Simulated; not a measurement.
**Al2S3O12: 17O nuclear quadrupole resonance**

Cell: a structure deposited in the COD, ions relaxed with PBE at fixed cell.

Space group R-3:H (No. 148); a = 8.0320, c = 21.3600 Å, γ = 120.00°.

```
site  Wyckoff  site symmetry       x       y       z
 Al1       6c             3.  0.0000  0.0000  0.8573
 Al3       6c             3.  0.0000  0.0000  0.6482
   S      18f              1  0.6211  0.9564  0.4161
 O11      18f              1  0.1995  0.1912  0.8089
 O17      18f              1  0.6972  0.1649  0.4223
 O23      18f              1  0.7803  0.9189  0.4026
 O29      18f              1  0.1430  0.2207  0.6983
```

One atom of each set is listed; the run and its k-mesh use a cell of 34 atoms with edges of 8.50, 8.50, 8.50 Å.

The numbers come from a DFT calculation (r2SCAN, plane waves and PAW, scalar-relativistic, 500 eV cutoff, Γ-centred 4×4×4 k-points, Fermi–Dirac smearing 0.02 eV).

17O: I = 5/2, Q = -25.58 mb (year-2017 value). Static lattice, zero field.

Task: At which frequencies do the 17O NQR lines lie?

Result: For I = 5/2 and η = 0 the lines are 3|C_Q|/20 and twice that; η pulls their ratio below 2.

```csv
site,atoms,V_zz (10²¹ V/m²),C_Q (MHz),η,line frequencies (MHz)
O11,6,15.52,-9.60,0.10,"1.45, 2.87"
O17,6,15.09,-9.33,0.25,"1.49, 2.77"
O23,6,15.47,-9.57,0.11,"1.46, 2.86"
O29,6,15.21,-9.41,0.10,"1.43, 2.82"
```

At O11, O17, O23 and O29 V_zz points along the shorter of its two bonds, to S (within 6°) in each case.

The largest force is 0.6 eV/Å, so the atoms aren't at the calculated equilibrium and relaxing them would move these values. The database positions were far from equilibrium, so the relaxed structure may not be the compound's real one.

Cost: the run behind this (34 atoms in its input) took 74 s (wall time) on one thread of Intel Xeon 6975P-C (Granite Rapids). The command was `dft run input.yaml --threads 1 --pin off --max-ram 3072MiB --backend cpu --events-out ev --progress --plain --runs-dir out`. The host was shared with other jobs. The program was a development build.
